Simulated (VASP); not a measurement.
Set up this calculation in VASP 6.6.1, as the native input.

| Item | Value |
| --- | --- |
| Task | single point |
| Functional | optB86b-vdW |
| Potentials or basis | VASP PAW PBE potentials, release 64 (Na_pv) |
| Cutoff | 400 eV |
| k mesh | 1 × 1 × 1 |
| Occupations | gaussian, width 0.01 eV |
| Spin | collinear spin, ferromagnetic start |
| Starting moments | [0.5] μB |
| Fixed moment | 1 μB |
| Further INCAR settings | ALGO = Normal; EDIFF = 1e-06; NBANDS = 14; ISYM = 0 |

The structure of Na lies in POSCAR:

```
Na                                      
1.0
   10.5000000000      0.0000000000      0.0000000000
    0.0000000000     11.0000000000      0.0000000000
    0.0000000000      0.0000000000     11.5000000000
  Na            
     1
Selective dynamics
Direct
     0.5000000000000000    0.5045454544999970    0.5000000000000000   F   F   F
```

One way to write it, as run:

INCAR

```
SYSTEM = Na
AGGAC    = 0.0          
ALGO     = Normal         ! electronic algorithm
EDIFF    = 1E-6           ! SCF threshold, eV
ENCUT    = 400            ! plane-wave cutoff, eV
GGA      = MK             ! functional
ISIF     = 2              ! what is computed and relaxed
ISMEAR   = 0              ! smearing method
ISPIN    = 2              ! spin polarisation
ISYM     = 0            
LASPH    = .True.         ! aspherical terms in the spheres
LCHARG   = .False.        ! write CHGCAR
LORBIT   = 11             ! projections on sites
LREAL    = .False.        ! projectors in reciprocal space
LUSE_VDW = .True.       
LWAVE    = .False.        ! write WAVECAR
MAGMOM   = 0.5            ! initial moments
NBANDS   = 14             ! bands
NELM     = 60             ! most SCF steps
NUPDOWN  = 1              ! fixed moment
PARAM1   = 0.1234       
PARAM2   = 1.0          
PREC     = Accurate       ! precision mode
SIGMA    = 0.01           ! smearing width, eV
```

KPOINTS

```
k-points
0
Gamma
  1 1 1
  0 0 0
```

Potentials or basis: VASP PAW PBE potentials, release 64 (Na_pv).

The run is started by

```console
$ cat potpaw_PBE.64/Na_pv/POTCAR > POTCAR
$ mpirun -np 4 vasp_gam > vasp.out
```

Results of the run:

```json
{
  "Net moment": "1.00 μB per cell",
  "Site moments": "Na +0.11 μB",
  "Valence electrons inside the program's atomic spheres": "Na 6.05"
}
```

Caveat: the total moment is fixed, so each spin has its own Fermi level.

Wall time 2.8 min on 4 MPI ranks on AMD EPYC 9R45 (Zen 5) (shared host), peak memory 0.83 GiB a rank.
